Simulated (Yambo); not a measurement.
# GaF (F-43m) in Yambo: notebook

Runs on GaF. Level: PBE. Tasks: optical spectrum by the Bethe-Salpeter equation, G0W0 quasiparticle levels, optical spectrum.

All numbers are computed with Yambo 5.3.0; they aren't measurements. Logs are shortened: lines on timing, memory, paths and dates and some standing lists are left out, and cuts for length are marked.

**1. Starting point**

The structure is cubic, space group F-43m (No. 216). Conventional cell: a = 5.154 Å, b = 5.154 Å, c = 5.154 Å, α = 90.00°, β = 90.00°, γ = 90.00°. Ga (site symmetry -43m) has 4 F at 2.23 Å as nearest neighbours. F (site symmetry -43m) has 4 Ga at 2.23 Å as nearest neighbours.

The cell was built by a generator and needn't be a form met in nature.

**2. Optical spectrum by the Bethe-Salpeter equation, PBE**

Contents of bse2.in:

```
optics
bse
bss
rim_cut
em1s
RandQpts= 1000000
RandGvec= 50 RL
Chimod= "HARTREE"
% BndsRnXs
 1 | 35 |
%
NGsBlkXs= 5 Ry
% LongDrXs
 1 | 0 | 0 |
%
BSKmod= "SEX"
BSEmod= "retarded"
BSSmod= "d"
% BSEQptR
 1 | 1 |
%
% BSEBands
 9 | 12 |
%
BSENGexx= 20 Ry
BSENGBlk= 5 Ry
% BEnRange
 0 | 20 | eV
%
% BDmRange
 0.1 | 0.1 | eV
%
BEnSteps= 200
% BLongDir
 1 | 0 | 0 |
%
BSEprop= "abs"
WRbsWF
% KfnQP_E
 1.04 | 1.0 | 1.0 |
%
```

Contents of scf.in:

```
&CONTROL
  calculation = 'scf'
  prefix = 'pwscf'
  outdir = './tmp'
  pseudo_dir = './pseudo'
/
&SYSTEM
  ibrav = 0
  nat = 2
  ntyp = 2
  ecutwfc = 84
  nbnd = 16
  occupations = 'smearing'
  smearing = 'fd'
  degauss = 0.00367493
  force_symmorphic = .true.
/
&ELECTRONS
  conv_thr = 4d-10
  electron_maxstep = 120
  mixing_beta = 0.5
/
ATOMIC_SPECIES
Ga    69.7230 Ga.upf
F     18.9984 F.upf
CELL_PARAMETERS angstrom
   0.0000000000    2.5769602800    2.5769602800
   2.5769602800    0.0000000000    2.5769602800
   2.5769602800    2.5769602800    0.0000000000
ATOMIC_POSITIONS crystal
Ga     0.2500000000    0.2500000000    0.2500000000
F      0.0000000000    0.0000000000    0.0000000000
K_POINTS automatic
10 10 10 0 0 0
```

Contents of nscf.in:

```
&CONTROL
  calculation = 'nscf'
  prefix = 'pwscf'
  outdir = './tmp'
  pseudo_dir = './pseudo'
/
&SYSTEM
  ibrav = 0
  nat = 2
  ntyp = 2
  ecutwfc = 84
  nbnd = 160
  occupations = 'fixed'
  force_symmorphic = .true.
/
&ELECTRONS
  conv_thr = 1d-08
  diago_full_acc = .true.
  diago_thr_init = 1d-06
/
ATOMIC_SPECIES
Ga    69.7230 Ga.upf
F     18.9984 F.upf
CELL_PARAMETERS angstrom
   0.0000000000    2.5769602800    2.5769602800
   2.5769602800    0.0000000000    2.5769602800
   2.5769602800    2.5769602800    0.0000000000
ATOMIC_POSITIONS crystal
Ga     0.2500000000    0.2500000000    0.2500000000
F      0.0000000000    0.0000000000    0.0000000000
K_POINTS automatic
4 4 4 0 0 0
```

Potentials or basis: PseudoDojo 0.4.1 SR PBE standard.

The run is started by

```sh
OMP_NUM_THREADS=1 pw.x -in scf.in > scf.out
OMP_NUM_THREADS=1 pw.x -in nscf.in > nscf.out
cd tmp/pwscf.save; p2y; mv SAVE ../..; cd ../..
OMP_NUM_THREADS=1 yambo
mkdir -p bse2; ln -s $PWD/g0w00/ndb.RIM bse2/
OMP_NUM_THREADS=1 yambo -F bse2.in -J bse2 -C bse2_out
OMP_NUM_THREADS=1 ypp -J bse2 -C bse2_out -e s -b 1
```

Yambo's report:

```text
[... sections 02.01 to 02.04 as in the set-up run ...]

  [02.05] Energies & Occupations
  ==============================

  [X] === General ===
  [X] Electronic Temperature                        :  0.000000  0.000000 [eV K]
  [X] Bosonic    Temperature                        :  0.000000  0.000000 [eV K]
  [X] Finite Temperature mode                       : no
  [X] El. density                                   :  0.58436E+24 [cm-3]
  [X] Fermi Level                                   :  6.763070 [eV]

  [X] === Gaps and Widths ===
  [X] Conduction Band Min                           :  0.798660 [eV]
  [X] Valence Band Max                              :  0.000000 [eV]
  [X] Filled Bands                                  :  10
  [X] Empty Bands                                   :   11  160
  [X] Direct Gap                                    :  0.798660 [eV]
  [X] Direct Gap localized at k                     :   7
  [X] Indirect Gap                                  :  0.798660 [eV]
  [X] Indirect Gap between kpts                     :   7   7
  [X] Last valence band width                       :  5.365816 [eV]
  [X] 1st conduction band width                     :  5.889456 [eV]

 [03] Transferred momenta grid and indexing
 ==========================================

 [BZ sampling] Q-grid is User defined and/or read from the database

 IBZ Q-points                                      :   8
 BZ  Q-points                                      :   64

 K/Q-points units:
 rlu = crystal or reduced units; cc = cartesian coordinates; iku = interal k-units

 Q [1]          [rlu]:  0.000000  0.000000  0.000000
 Q [2]          [rlu]:  0.47493E-17  0.47493E-17  0.25000
 Q [3]          [rlu]: -0.94985E-17 -0.94985E-17 -0.50000
 Q [4]          [rlu]:  0.44607E-17  0.25000      0.25000
 Q [5]          [rlu]: -0.41055E-16  0.25000      0.50000
 Q [6]          [rlu]: -0.94985E-17  0.25000     -0.25000
 Q [7]          [rlu]: -0.89215E-17 -0.50000     -0.50000
 Q [8]          [rlu]:  0.250000 -0.500000 -0.250000

  [03.01] X + BSE indexes
  =======================

   [03.01.01] Sigma indexes
   ========================

   [WR./SAVE//ndb.kindx]-----------------------------------------------------------
    Fragmentation                                    : no
    Polarization last K ( bz)                        :   64
    Polarization last K (ibz)                        :   8
    QP states                                        :   1   8
    X grid is uniform                                : yes
    Grids (string)                                   :  X B S
    Grids (int-vector)                               :  1  1  0  1

 [04] Coloumb potential Random Integration (RIM)
 ===============================================

 Summary of Coulomb integrals for non-metallic bands |Q|[au] RIM/Bare

 Q [1] 0.100000E-4 0.997530 * Q [2] 0.279347 1.068862
 Q [4] 0.322562 1.068679 * Q [6] 0.456172 1.029758
 Q [5] 0.534909 1.023370 * Q [3] 0.558694 1.020326
 Q [7] 0.645124 1.016896 * Q [8] 0.721271 1.013852

 [WARNING] [Xs] User bands 1-35 break level degeneracy

 [WARNING] [BS] User bands 9-12 break level degeneracy

 [05] External/Internal QP corrections
 =====================================

 [QP_apply] Action to be applied: USER defined scissor

  [05.01]  QP corrections report
  ==============================

  [K+QP] === General ===
  [K+QP] Electronic Temperature                     :  0.000000  0.000000 [eV K]
  [K+QP] Bosonic    Temperature                     :  0.000000  0.000000 [eV K]
  [K+QP] Finite Temperature mode                    : no
  [K+QP] El. density                                :  0.58436E+24 [cm-3]
  [K+QP] Fermi Level                                :  0.000000 [eV]

  [K+QP] === Gaps and Widths ===
  [K+QP] Conduction Band Min                        :  1.838660 [eV]
  [K+QP] Valence Band Max                           :  0.000000 [eV]
  [K+QP] Filled Bands                               :  10
  [K+QP] Empty Bands                                :   11  160
  [K+QP] Direct Gap                                 :  1.838660 [eV]
  [K+QP] Direct Gap localized at k                  :   7
  [K+QP] Indirect Gap                               :  1.838660 [eV]
  [K+QP] Indirect Gap between kpts                  :   7   7
  [K+QP] Last valence band width                    :  5.365816 [eV]
  [K+QP] 1st conduction band width                  :  5.889456 [eV]

  [coarse-grid] Minimum Bare Gap        [ev]:  0.798660
  [coarse-grid] Minimum Gap Correction  [ev]:  1.040000

  Eqp @ K [1]
  -24.40518 -14.52564 -14.52564 -14.52564 -14.43896 -14.43896  -5.58639  -5.58639
[... 68 lines left out ...]
  Electronic Temperature                           :  0.000000 [K]
  Bosonic    Temperature                           :  0.000000 [K]
  Static diel. fun.  energies                      : Perdew, Burke & Ernzerhof(X)+Perdew, Burke & Ernzerhof(C)
  wavefunctions                                    : Perdew, Burke & Ernzerhof(X)+Perdew, Burke & Ernzerhof(C)
  Global Gauge                                     : length
  X matrix size                                    :   65
  X band range                                     :    1   35
  X e/h energy range                               : -1.000000 -1.000000 [eV]
  X Time ordering                                  : T
  X Hxc Kernel                                     : HARTREE
  X Drude frequency                                :  0.000000  0.000000
  X poles                                          :  100.0000 [o/o]
  RL vectors in the sum                            :   3719
  [r,Vnl] included                                 : yes
  Field direction                                  :  0.100000E-4   0.00000      0.00000
  BZ energy Double Grid                            : no
  BZ energy DbGd points                            : 0
  BZ Q point size factor                           : -1.000000
  X Optical Averaged directions                    : none
 [X-CG] R(p) Tot o/o(of R):   1349  16000    100
 [WR./bse2//ndb.em1s_fragment_1]-------------------------------------------------
  Current Q-pt index                               :  1
  X energy range                                   :  0.000000  0.000000 eV
  X damping range                                  :  0.001000  0.001000 eV
  Number of frequencies                            :  1
 [X-CG] R(p) Tot o/o(of R):   2971  16000    100
 [WR./bse2//ndb.em1s_fragment_2]-------------------------------------------------
  Current Q-pt index                               :  2
  X energy range                                   :  0.000000  0.000000 eV
  X damping range                                  :  0.001000  0.001000 eV
  Number of frequencies                            :  1
 [X-CG] R(p) Tot o/o(of R):   1952  16000    100
 [X-CG] R(p) Tot o/o(of R):   2712  16000    100
 [X-CG] R(p) Tot o/o(of R):   3575  16000    100
 [X-CG] R(p) Tot o/o(of R):   2858  16000    100
 [X-CG] R(p) Tot o/o(of R):   2007  16000    100
 [X-CG] R(p) Tot o/o(of R):   2659  16000    100

 [08] Bethe Salpeter Equation driver
 ===================================

  [08.01] Bethe Salpeter Equation @q1
  ===================================

   [08.01.01] Transition pre-analysis @q1
   ======================================

   [08.01.02] Transition Groups build-up @q1
   =========================================

   [BSK] Transition groups (total):   8
   [BSK] Size (resonant):  256
   [BSK]         (total):  256
   [BSK] N. of matrices :  1

   [08.01.03] Loading Dipoles @q1
   ==============================

   [08.01.04] Independent Particles properties @q1
   ===============================================

   [08.01.05] BSE Kernel @q1 (Resonant CORRRELATION EXCHANGE)
   ==========================================================

   [BSE] Exchange components :   387
   [BSE] Correlation components :   65  283

    [08.01.05.01] Screened interaction header I/O
    =============================================

    [08.01.05.02] Main kernel loop
    ==============================

    [WR./bse2//ndb.BS_Q1_CPU_0]-----------------------------------------------------
     Brillouin Zone Q/K grids (IBZ/BZ)                :    8   64    8   64
     RL vectors                                       :   3719 [WF]
     Coulomb cutoff potential                         : none
     Parallel CPUs
     Parallel Roles
     Fragmentation                                    : no
     BS kernel          wavefunctions                 : Perdew, Burke & Ernzerhof(X)+Perdew, Burke & Ernzerhof(C)
     Static diel. fun.  energies                      : Perdew, Burke & Ernzerhof(X)+Perdew, Burke & Ernzerhof(C)
     wavefunctions                                    : Perdew, Burke & Ernzerhof(X)+Perdew, Burke & Ernzerhof(C)
     [K] Identifier                                   :   5202
     [K] Dimension                                    :  256
     [K] Bands                                        :   9  12
     [K] Exchange                                     : yes [res]
     [K] Correlation                                  : yes [res]
     [K] Kernel`s coupling                            : no
     [K] Exchange                                     : no [cpl]
     [K] Correlation                                  : no [cpl]
     [K] W interaction is bare                        : no
     [K] ALDA kernel in R-space                       : no
     [K] RL vectors                                   :   387 [exchange]
     [K] RL vectors                                   :   65 [correlation]
     [K] E/h energy range                             : -1.000000 -1.000000 [eV]
     [K] Coupling range                               :  100.0000  100.0000 [o/o]
     [W] Interaction is diagonal                      : no
     [W] Matrix size                                  :   65
     [W] Bands                                        :    1   35
     [W] e/h energy range                             : -1.000000 -1.000000 [eV]
     [W] Poles                                        :  100.0000 [o/o]
     [W] RL vectors in the sum                        :   3719
     [W] [r,Vnl] included                             : yes
     [W] Field direction                              :  0.100000E-4   0.00000      0.00000
     [W] Coulomb Cutoff                               : none
     [W] Hxc Kernel                                   : HARTREE
     [RIM] RL components                              :   51 [col]
     [RIM] Random points                              :  1000000 [col]
     [SOC] Perturbative SOC                           : no
     [K] Kernel long-range exchange                   : BAR

    [08.01.05.03] Wave-Function Phases
    ==================================

    [BSE] WF phases found       :  54.10156 [o/o]

   [08.01.06] BSE solver(s) @q1
   ============================

   [08.01.07] Diago Solver @q1
   ===========================

   [WR./bse2//ndb.BS_diago_Q1]-----------------------------------------------------
    BS kernel          energies                      : Perdew, Burke & Ernzerhof(X)+Perdew, Burke & Ernzerhof(C)+ user defined corrections @E
    [K] Identifier                                   :   5202
    [K] Dimension                                    :  256
    [K] Bands                                        :   9  12
    [K] Exchange                                     : yes [res]
    [K] Correlation                                  : yes [res]
    [K] Kernel`s coupling                            : no
    [K] Exchange                                     : no [cpl]
    [K] Correlation                                  : no [cpl]
    [K] W interaction is bare                        : no
    [K] ALDA kernel in R-space                       : no
    [K] RL vectors                                   :   387 [exchange]
    [K] RL vectors                                   :   65 [correlation]
    [K] E/h energy range                             : -1.000000 -1.000000 [eV]
    [K] Coupling range                               :  100.0000  100.0000 [o/o]
    [W] Interaction is diagonal                      : no
    [W] Matrix size                                  :   65
    [W] Bands                                        :    1   35
    [W] e/h energy range                             : -1.000000 -1.000000 [eV]
    [W] Poles                                        :  100.0000 [o/o]
    [W] RL vectors in the sum                        :   3719
    [W] [r,Vnl] included                             : yes
    [W] Field direction                              :  0.100000E-4   0.00000      0.00000
    [W] Coulomb Cutoff                               : none
    [W] Hxc Kernel                                   : HARTREE
    [RIM] RL components                              :   51 [col]
    [RIM] Random points                              :  1000000 [col]
    [SOC] Perturbative SOC                           : no
    [K] Kernel long-range exchange                   : BAR
    [BSS] Eigenstates included                       : yes
    [BSS] Field direction                            :  0.100000E-4   0.00000      0.00000
    [BSS] Eigenstates computed                       :  256
    [BSS] Number of BSE matrices                     :  1
```

Run time: 57 s. Hardware: 1 thread of Intel Xeon 6975P-C (Granite Rapids), shared host; peak memory 0.28 GiB.

Results:

```
Band gap on the k mesh, mean-field level : 0.80 eV, direct
Exciton binding energy                   : 0.12 eV
Lowest exciton energy                    : 1.71 eV
Lowest bright exciton energy             : 1.71 eV
```

Dielectric function (along the field direction of the input):
```tsv
energy (eV)	real part	imaginary part
0.30	11.92	0.17
1.31	21.33	3.55
2.31	-2.49	1.95
3.32	4.81	2.16
4.42	-4.19	2.23
5.43	-4.58	3.63
6.43	0.89	6.27
7.54	-0.62	0.42
8.54	-0.34	0.43
9.55	-0.03	0.49
10.65	-0.19	0.63
11.66	-0.58	0.98
12.66	0.22	0.07
13.77	0.05	0.06
14.77	0.33	0.02
15.78	0.46	0.01
16.88	0.55	0.01
17.89	0.61	0.01
18.89	0.66	0.00
20.00	0.70	0.00
```

Lowest exciton energies (eV): 1.71, 1.71, 1.71, 3.04, 3.04, 3.04, 3.06, 3.06

Excitons:
| energy (eV) | strength (relative to the strongest) |
| --- | --- |
| 1.715 | 0.65 |
| 1.715 | 0.66 |
| 1.715 | 1 |
| 3.036 | 0.084 |
| 3.036 | 0.044 |
| 3.036 | 0.11 |
| 3.056 | 2.2e-06 |
| 3.056 | 1.8e-06 |
| 3.056 | 9.9e-06 |
| 3.834 | 0.0057 |
| 3.834 | 0.0005 |
| 3.835 | 0.84 |

Caveat: the k mesh is coarse (spacing up to 0.53 Å⁻¹), so the values aren't converged; the scissor is the correction of the direct gap in an earlier G0W0 run on the same states; exciton energies and binding change strongly with the k mesh and aren't converged on this one; spectra need much finer meshes, so this one isn't converged. A k mesh can miss the band edges.

(Continued in part 2 of 2.)
